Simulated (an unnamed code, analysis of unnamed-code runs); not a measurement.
# Reproducing a measured charge-transition level: N on an O site in ZnO, part 2 of 3

Subject: N on an O site in ZnO. Wanted: its charge-transition level, in one set-up (HSE06 on PBE structures, 72-site cell, PBE lattice, 420 eV, k: 2x2x2 shifted 0.5 0.5 0.5 then the single point 1/4 1/4 1/4, started with the impurity moved along one bond). The model is a cell of 72 host atoms with 1 O taken out and 1 N put in. The level is the Fermi energy at which two charge states have equal formation energy, after a correction for the images of the charge. Exact exchange opens the gap, stiffens bonds and lessens the self-interaction error, at many times the cost.

unnamed code; HSE06 on PBE structures, 72-site cell, PBE lattice, 420 eV, k: 2x2x2 shifted 0.5 0.5 0.5 then the single point 1/4 1/4 1/4, started with the impurity moved along one bond.

So far: Starting point; Relaxation, charge 0.

## (3) Relaxation, charge −1

Level of this step: plane-wave PAW DFT, PBE; relaxation of all atoms of a defect supercell (unnamed code).

The input displaces the atoms at random before the relaxation, so that it can leave a symmetric saddle if there is one.

File relax1/input.yaml:

```yaml
relax:
  f_tol: 0.02
  max_steps: 80
  random_displacement: { amplitude: 0.02, seed: 492 }
crystal:
  lattice:
    - [9.83855992, 0.0, 0.0]
    - [-4.91927996, 8.52044283, 0.0]
    - [0.0, 0.0, 10.5865021]
  atoms:
    - { symbol: Zn, position: [0.111111111, 0.222222222, 0.249983552] }
    - { symbol: Zn, position: [0.222222222, 0.111111111, -1.6448e-05] }
    - { symbol: O, position: [0.222222222, 0.111111111, 0.189521448] }
    - { symbol: O, position: [0.111111111, 0.222222222, 0.439521448] }
    - { symbol: Zn, position: [0.111111111, 0.222222222, 0.749983552] }
    - { symbol: Zn, position: [0.222222222, 0.111111111, 0.499983552] }
    - { symbol: O, position: [0.222222222, 0.111111111, 0.689521448] }
    - { symbol: O, position: [0.111111111, 0.222222222, 0.939521448] }
    - { symbol: Zn, position: [0.111111111, 0.555555556, 0.249983552] }
    - { symbol: Zn, position: [0.222222222, 0.444444444, -1.6448e-05] }
    - { symbol: O, position: [0.222222222, 0.444444444, 0.189521448] }
    - { symbol: O, position: [0.111111111, 0.555555556, 0.439521448] }
    - { symbol: Zn, position: [0.111111111, 0.555555556, 0.749983552] }
    - { symbol: Zn, position: [0.222222222, 0.444444444, 0.499983552] }
    - { symbol: O, position: [0.222222222, 0.444444444, 0.689521448] }
    - { symbol: O, position: [0.111111111, 0.555555556, 0.939521448] }
    - { symbol: Zn, position: [0.111111111, 0.888888889, 0.249983552] }
    - { symbol: Zn, position: [0.222222222, 0.777777778, -1.6448e-05] }
    - { symbol: O, position: [0.222222222, 0.777777778, 0.189521448] }
    - { symbol: O, position: [0.111111111, 0.888888889, 0.439521448] }
    - { symbol: Zn, position: [0.111111111, 0.888888889, 0.749983552] }
    - { symbol: Zn, position: [0.222222222, 0.777777778, 0.499983552] }
    - { symbol: O, position: [0.222222222, 0.777777778, 0.689521448] }
    - { symbol: O, position: [0.111111111, 0.888888889, 0.939521448] }
    - { symbol: Zn, position: [0.444444444, 0.222222222, 0.249983552] }
    - { symbol: Zn, position: [0.555555556, 0.111111111, -1.6448e-05] }
    - { symbol: O, position: [0.555555556, 0.111111111, 0.189521448] }
    - { symbol: O, position: [0.444444444, 0.222222222, 0.439521448] }
    - { symbol: Zn, position: [0.444444444, 0.222222222, 0.749983552] }
    - { symbol: Zn, position: [0.555555556, 0.111111111, 0.499983552] }
    - { symbol: O, position: [0.555555556, 0.111111111, 0.689521448] }
    - { symbol: O, position: [0.444444444, 0.222222222, 0.939521448] }
    - { symbol: Zn, position: [0.444444444, 0.555555556, 0.249983552] }
    - { symbol: Zn, position: [0.555555556, 0.444444444, -1.6448e-05] }
    - { symbol: O, position: [0.555555556, 0.444444444, 0.189521448] }
    - { symbol: "N", position: [0.444444444, 0.555555556, 0.453690434] }
    - { symbol: Zn, position: [0.444444444, 0.555555556, 0.749983552] }
    - { symbol: Zn, position: [0.555555556, 0.444444444, 0.499983552] }
    - { symbol: O, position: [0.555555556, 0.444444444, 0.689521448] }
    - { symbol: O, position: [0.444444444, 0.555555556, 0.939521448] }
    - { symbol: Zn, position: [0.444444444, 0.888888889, 0.249983552] }
    - { symbol: Zn, position: [0.555555556, 0.777777778, -1.6448e-05] }
    - { symbol: O, position: [0.555555556, 0.777777778, 0.189521448] }
    - { symbol: O, position: [0.444444444, 0.888888889, 0.439521448] }
    - { symbol: Zn, position: [0.444444444, 0.888888889, 0.749983552] }
    - { symbol: Zn, position: [0.555555556, 0.777777778, 0.499983552] }
    - { symbol: O, position: [0.555555556, 0.777777778, 0.689521448] }
    - { symbol: O, position: [0.444444444, 0.888888889, 0.939521448] }
    - { symbol: Zn, position: [0.777777778, 0.222222222, 0.249983552] }
    - { symbol: Zn, position: [0.888888889, 0.111111111, -1.6448e-05] }
    - { symbol: O, position: [0.888888889, 0.111111111, 0.189521448] }
    - { symbol: O, position: [0.777777778, 0.222222222, 0.439521448] }
    - { symbol: Zn, position: [0.777777778, 0.222222222, 0.749983552] }
    - { symbol: Zn, position: [0.888888889, 0.111111111, 0.499983552] }
    - { symbol: O, position: [0.888888889, 0.111111111, 0.689521448] }
    - { symbol: O, position: [0.777777778, 0.222222222, 0.939521448] }
    - { symbol: Zn, position: [0.777777778, 0.555555556, 0.249983552] }
    - { symbol: Zn, position: [0.888888889, 0.444444444, -1.6448e-05] }
    - { symbol: O, position: [0.888888889, 0.444444444, 0.189521448] }
    - { symbol: O, position: [0.777777778, 0.555555556, 0.439521448] }
    - { symbol: Zn, position: [0.777777778, 0.555555556, 0.749983552] }
    - { symbol: Zn, position: [0.888888889, 0.444444444, 0.499983552] }
    - { symbol: O, position: [0.888888889, 0.444444444, 0.689521448] }
    - { symbol: O, position: [0.777777778, 0.555555556, 0.939521448] }
    - { symbol: Zn, position: [0.777777778, 0.888888889, 0.249983552] }
    - { symbol: Zn, position: [0.888888889, 0.777777778, -1.6448e-05] }
    - { symbol: O, position: [0.888888889, 0.777777778, 0.189521448] }
    - { symbol: O, position: [0.777777778, 0.888888889, 0.439521448] }
    - { symbol: Zn, position: [0.777777778, 0.888888889, 0.749983552] }
    - { symbol: Zn, position: [0.888888889, 0.777777778, 0.499983552] }
    - { symbol: O, position: [0.888888889, 0.777777778, 0.689521448] }
    - { symbol: O, position: [0.777777778, 0.888888889, 0.939521448] }
  host:
    repeats: [3, 3, 2]
    atoms:
      - { symbol: Zn, position: [0.333333333, 0.666666667, 0.499967103] }
      - { symbol: Zn, position: [0.666666667, 0.333333333, -3.2897e-05] }
      - { symbol: O, position: [0.666666667, 0.333333333, 0.379042897] }
      - { symbol: O, position: [0.333333333, 0.666666667, 0.879042897] }
total_charge: -1
basis:
  ecutwfc: 420
  xc_grid: 2
hamiltonian:
  xc: pbe
kpoints:
  mp_grid: { grid: [2, 2, 2], shift: [0.5, 0.5, 0.5] }
scf:
  occupations: { method: fermi_dirac, width: 0.01 }
  max_iter: 120
output:
  forces: true
  charged_corrections:
    epsilon: [5.21, 5.21, 5.27]
    static_epsilon: [10.56, 10.56, 11.59]
    defect_position: [0.444444, 0.555556, 0.439521]
checkpoint:
  write: "../relax1.run"
  compress: false
  write_wavefunctions: true
  write_every: 100000
```

The run is started by

```
> dft run input.yaml --threads 32 --pin off --max-ram 131891MiB --backend cuda --events-out ev --progress --plain --runs-dir out
```

Numbers of over 12 decimals in the logs are rounded to 6 here.

Output:

```text
[...]
Crystal: 72 atoms, lattice volume = 887.455 Å³
Basis set: ecut = 420 eV, 17351 PW (Γ), exchange–correlation on 144×144×144 points (8 copies of the dense FFT grid, shifted against one another)
Bands: 396, of which v1, the nominal top of the filled ones, is band 324 counted from 1 (323 counted from 0)
Symmetry: 1 space group operations
k-points: 4 of 8 (time reversal used)
[...]
SCF iter   1: F=—  HF=-139733.472580 eV  |Δ(HF+E_count)|=         —  Δρ=7.82e-3  dr2=4.72e-1  Hψ=5615
[...]
SCF iter   2: F=—  HF=-139733.378822 eV  |Δ(HF+E_count)|=   9.38e-2  Δρ=1.82e-3  dr2=4.38e-2  Hψ=3006
[...]
SCF iter   8: F=-139733.364147 eV  HF=-139733.364147 eV  |Δ(HF+E_count)|=   1.35e-5  Δρ=2.10e-5  dr2=4.40e-6  Hψ=5418
SCF 1 converged in 8 iterations: F = -139733.364147 eV  dr2 = 4.40e-6
[...]
[... 4 atoms left out ...]
  [... 66 more lines of this table ...]
  max |Σ_I F_I| component: 9.09e-5 eV/Å
--- Charged-cell corrections in eV (Makov–Payne, q = -1.000 e, ε = [10.560, 10.560, 11.590]) ---
  F (periodic)     = -139733.957902  (uncorrected; the corrections below are reported, never added to it)
  E_corr1          = +0.196094  (monopole, q²α_M/2ε̄L, of the cell on which ε is isotropic)
  F Makov-Payne    = -139733.761808  (F + E_corr1; no measured alignment; for a localised charge, not one spread in a band: unchecked)
  no potential alignment in this run, which stands beside a crystal: run the host's input off dft write-host-input, and read the two finished runs by dft place-levels (neither reads a slab, a wire or a sheet, whose cell leaves a vacuum)
--- Band table (eV) ---
[...]
--- Relaxed structure (5 steps of the walk, 5 accepted, 0 SCFs on fresh bases) ---
  F+E_penalty+E_count = -139733.95790207 eV   max|allowed force component| = 2.170e-3 eV/Å
  atoms:
    - { symbol: Zn, position: [0.112064, 0.224517, 0.251374] }
    - { symbol: Zn, position: [0.222044, 0.111169, 0.001245] }
    [... 4 atoms left out ...]
  [... 66 more lines of this table ...]
[key lines of the parts left out:]
SCF converged after 6 iterations
Free energy (F): -139733.957902 eV
Fermi energy:    7.759536 eV
```

Wall time 5.3 s (1 × NVIDIA GB200 with 32 threads of Arm Neoverse V2, shared host); peak memory 2.7 GiB.

Relaxation path:

```
step  energy less that of the first step (eV)  largest force component (eV/Å)
   1                                   0.0000                          1.7673
   2                                  -0.3939                          1.1600
   3                                  -0.5924                          0.0921
   4                                  -0.5937                          0.0299
   5                                  -0.5938                          0.0022
```

The atoms that moved most (Å, from the sites as typed, ahead of the random displacement):

```
atom      dx      dy      dz  length
 N36  -0.001   0.000  -0.148   0.148
Zn33   0.000   0.000   0.077   0.077
Zn38  -0.062   0.036  -0.021   0.075
Zn14   0.062   0.035  -0.022   0.074
Zn46   0.000  -0.071  -0.022   0.074
Zn37   0.000   0.000  -0.055   0.055
 O43   0.000   0.011  -0.042   0.043
 O11  -0.009  -0.005  -0.042   0.043
```

Neighbours of N36 at the end:

```
atom  distance (Å)
Zn46         1.923
Zn14         1.923
Zn38         1.924
Zn33         1.932
Zn37         3.230
 O47         3.286
 O15         3.286
 O39         3.287
 O43         3.296
 O11         3.296
 O35         3.296
 O12         3.300
 O44         3.300
 O28         3.301
 O60         3.301
  O4         3.301
```

Numbers from this step:

- free energy: -139733.9579 eV

The relaxation ends 8.2 meV an atom lower than the displaced start, with a largest force component of 0.0022 eV/Å.

## (4) Single point, charge 0

The relaxed structure is kept, and the final numbers are taken at the final level and k-points.

This step: plane-wave PAW DFT, HSE06; single point of a defect supercell on the structure relaxed with PBE.

File point0/input.yaml:

```yaml
crystal:
  lattice:
    - [9.83855992, 0.0, 0.0]
    - [-4.91927996, 8.52044283, 0.0]
    - [0.0, 0.0, 10.5865021]
  atoms:
    - { symbol: Zn, position: [0.111575307, 0.223373117, 0.250449412] }
    - { symbol: Zn, position: [0.222175555, 0.111326002, 0.000529959] }
    - { symbol: O, position: [0.222317154, 0.111364402, 0.190255484] }
    - { symbol: O, position: [0.110553308, 0.223585278, 0.440467303] }
    - { symbol: Zn, position: [0.110790509, 0.222323995, 0.750194831] }
    - { symbol: Zn, position: [0.222734334, 0.112880567, 0.499657189] }
    - { symbol: O, position: [0.221791063, 0.11135228, 0.689280329] }
    - { symbol: O, position: [0.110579435, 0.221727119, 0.939757691] }
    - { symbol: Zn, position: [0.111757616, 0.554701504, 0.250180636] }
    - { symbol: Zn, position: [0.222555554, 0.444689688, -0.000890629] }
    - { symbol: O, position: [0.2224996, 0.444208845, 0.187826666] }
    - { symbol: O, position: [0.109319821, 0.55528638, 0.440031602] }
    - { symbol: Zn, position: [0.110455061, 0.556217621, 0.750600227] }
    - { symbol: Zn, position: [0.227364637, 0.449763887, 0.499805682] }
    - { symbol: O, position: [0.219874058, 0.443961169, 0.690644226] }
    - { symbol: O, position: [0.110821482, 0.555919759, 0.939965991] }
    - { symbol: Zn, position: [0.111056583, 0.88899129, 0.250376144] }
    - { symbol: Zn, position: [0.221855981, 0.777814031, 0.00102408] }
    - { symbol: O, position: [0.222175014, 0.77753871, 0.19066849] }
    - { symbol: O, position: [0.111095025, 0.88998705, 0.44008843] }
    - { symbol: Zn, position: [0.110829215, 0.88932538, 0.750305276] }
    - { symbol: Zn, position: [0.221891016, 0.777966127, 0.499754784] }
    - { symbol: O, position: [0.221749668, 0.77817895, 0.689530676] }
    - { symbol: O, position: [0.110951182, 0.889006026, 0.939977409] }
    - { symbol: Zn, position: [0.445110478, 0.222795653, 0.249911523] }
    - { symbol: Zn, position: [0.555091493, 0.110985958, 0.000538563] }
    - { symbol: O, position: [0.555278451, 0.110036694, 0.190166085] }
    - { symbol: O, position: [0.445470905, 0.222652241, 0.439890138] }
    - { symbol: Zn, position: [0.443988456, 0.222635403, 0.749401739] }
    - { symbol: Zn, position: [0.555795541, 0.111155333, 0.500784724] }
    - { symbol: O, position: [0.555390619, 0.111419164, 0.689907091] }
    - { symbol: O, position: [0.443911206, 0.221449646, 0.938803798] }
    - { symbol: Zn, position: [0.445049136, 0.553248858, 0.254932829] }
    - { symbol: Zn, position: [0.555397761, 0.444329963, -0.001735776] }
    - { symbol: O, position: [0.556376907, 0.443271697, 0.186397756] }
    - { symbol: "N", position: [0.444002295, 0.555609503, 0.439409312] }
    - { symbol: Zn, position: [0.443711874, 0.555548011, 0.748067643] }
    - { symbol: Zn, position: [0.554852236, 0.447923692, 0.497347176] }
    - { symbol: O, position: [0.555754691, 0.444406431, 0.688719667] }
    - { symbol: O, position: [0.444177698, 0.555192886, 0.937633646] }
    - { symbol: Zn, position: [0.444971245, 0.887626678, 0.250515096] }
    - { symbol: Zn, position: [0.554712133, 0.776513699, -0.000675728] }
    - { symbol: O, position: [0.554847571, 0.775981575, 0.188518635] }
    - { symbol: O, position: [0.444906647, 0.889440635, 0.440365648] }
    - { symbol: Zn, position: [0.443500744, 0.889282516, 0.750908248] }
    - { symbol: Zn, position: [0.551409797, 0.772079926, 0.501475133] }
    - { symbol: O, position: [0.556133938, 0.780022242, 0.691489507] }
    - { symbol: O, position: [0.443908432, 0.888707173, 0.940368008] }
    - { symbol: Zn, position: [0.777648386, 0.221977438, 0.250161563] }
    - { symbol: Zn, position: [0.888791621, 0.11090183, 0.000860798] }
    - { symbol: O, position: [0.888757429, 0.110392031, 0.190573245] }
    - { symbol: O, position: [0.777520201, 0.221755971, 0.439904545] }
    - { symbol: Zn, position: [0.777381232, 0.222137285, 0.750883481] }
    - { symbol: Zn, position: [0.888625595, 0.111080386, 0.500748222] }
    - { symbol: O, position: [0.888424588, 0.111192323, 0.689896371] }
    - { symbol: O, position: [0.777493767, 0.22193212, 0.940307792] }
    - { symbol: Zn, position: [0.777077497, 0.554762257, 0.24962458] }
    - { symbol: Zn, position: [0.888665915, 0.444465128, 0.000255582] }
    - { symbol: O, position: [0.889142339, 0.443982636, 0.189827066] }
    - { symbol: O, position: [0.77887056, 0.555269435, 0.43961279] }
    - { symbol: Zn, position: [0.777499709, 0.556094635, 0.74959348] }
    - { symbol: Zn, position: [0.888304955, 0.44350562, 0.500859978] }
    - { symbol: O, position: [0.888082182, 0.444106764, 0.690041725] }
    - { symbol: O, position: [0.778274378, 0.555952495, 0.938926969] }
    - { symbol: Zn, position: [0.776135488, 0.88780677, 0.250559502] }
    - { symbol: Zn, position: [0.88873528, 0.777654017, 0.000647012] }
    - { symbol: O, position: [0.888657922, 0.77758981, 0.19036221] }
    - { symbol: O, position: [0.776578414, 0.889101094, 0.440513593] }
    - { symbol: Zn, position: [0.777948335, 0.889176412, 0.750786459] }
    - { symbol: Zn, position: [0.888292322, 0.777785729, 0.499642756] }
    - { symbol: O, position: [0.888796648, 0.77823862, 0.68933595] }
    - { symbol: O, position: [0.777726621, 0.888814546, 0.940255875] }
  host:
    repeats: [3, 3, 2]
    atoms:
      - { symbol: Zn, position: [0.333333333, 0.666666667, 0.499967103] }
      - { symbol: Zn, position: [0.666666667, 0.333333333, -3.2897e-05] }
      - { symbol: O, position: [0.666666667, 0.333333333, 0.379042897] }
      - { symbol: O, position: [0.333333333, 0.666666667, 0.879042897] }
basis:
  ecutwfc: 420
  xc_grid: 2
hamiltonian:
  xc: hse06
kpoints:
  mp_grid: { grid: [1, 1, 1], shift: [0.25, 0.25, 0.25] }
magnetization:
  spin_polarized: true
  initial_magnetization: 1
  spin_locking: { lock_magnetization: hard }
scf:
  occupations: { method: fermi_dirac, width: 0.01 }
  max_iter: 120
output:
  forces: true
  charged_corrections:
    epsilon: [5.21, 5.21, 5.27]
    static_epsilon: [10.56, 10.56, 11.59]
    defect_position: [0.444444, 0.555556, 0.439521]
  eigenvalues: true
checkpoint:
  read: "../relax0.run"
  write: "../point0.run"
  compress: false
  write_wavefunctions: true
  write_every: 100000
```

Output:

```text
[...]
Warning: kpoints.mp_grid.shift: disabling space-group detection — at a shift other than 0 and half a step a hybrid functional's run that is held to the crystal's symmetry can end above its lowest state, and by default nothing tells of it, so the full k-mesh [...]
Warning: checkpoint.read: hamiltonian.xc differs: saved pbe, current hse06; the SCF iterates under this deck's functional from the saved state
exact exchange: scf.exx.singularity resolves to wigner_seitz, which cuts the screened interaction at the faces of the exchange supercell's Wigner-Seitz cell, so that each pair interacts once, at the shortest of its separations (the periodic images that this [...]
[...]
Crystal: 72 atoms, lattice volume = 887.455 Å³
Basis set: ecut = 420 eV, 17351 PW (Γ), exchange–correlation on 144×144×144 points (8 copies of the dense FFT grid, shifted against one another)
[...]
this state was not tested for a lower state beside it, because the functional holds exact exchange (a hybrid, or Hartree-Fock), whose exchange loop this test does not read (fock_operator); [...]
hybrid SCF converged: 5 outer / 65 inner (+13 warm-up), last move |dexx| = 1.73e-9 eV, tail = 1.73e-9 eV
Magnetization: 1.0000 μB (324.0000 up, 323.0000 down)
Absolute magnetization: 1.1756 μB (∫|ρ↑−ρ↓|, with the PAW one-centre terms)
[...]
Per-site moments (μB) at R_I (Å): [(-1.2205493286553258e-5, 0.822937), (8.57965742710827e-5, 0.824152), (8.259656470256713e-5, 0.824489), [... 6 left out ...]
Free energy (F): -139735.611770 eV
[...]
Internal energy: -139735.611770 eV  (E = F + TS)
E sigma→0 (E₀):  -139735.611770 eV
Fermi energy:    6.134862 (↑ 7.282249, ↓ 6.134862) eV
[...]
--- Forces (eV/Å), atoms counted from 1 ---
  atom   1  Zn    -0.02613011    -0.06915567     0.08082437
  atom   2  Zn    -0.01049383    -0.01389119    -0.01492752
  [... 4 atoms left out ...]
  [... 66 more lines of this table ...]
  max |Σ_I F_I| component: 3.20e-4 eV/Å
--- Band table (eV) ---
[...]
```

Run time: 34 s. Hardware: 1 × NVIDIA GB200 with 32 threads; peak memory 3.1 GiB; 2.1 min of CPU time.

This step gave:

* free energy: -139735.6118 eV
* total moment: 1 μB
* integral of the absolute spin density: 1.176 μB
* spin contamination: 0.006535

[end of part 2 of 3]

[Logs are printed without paths, hosts, clocks, repeated set-up lines and the standing remarks that a program may print on its own settings, such as how far it seeks lower states.]

[Hosts, paths, dates, database ids (printed as entryN), source tags and the programs' standing remarks are cut or masked in the printed files.]

[For some hosts the program warned that the k-mesh of the response run may be too coarse for force constants and the static dielectric constant; such warnings are not shown here.]
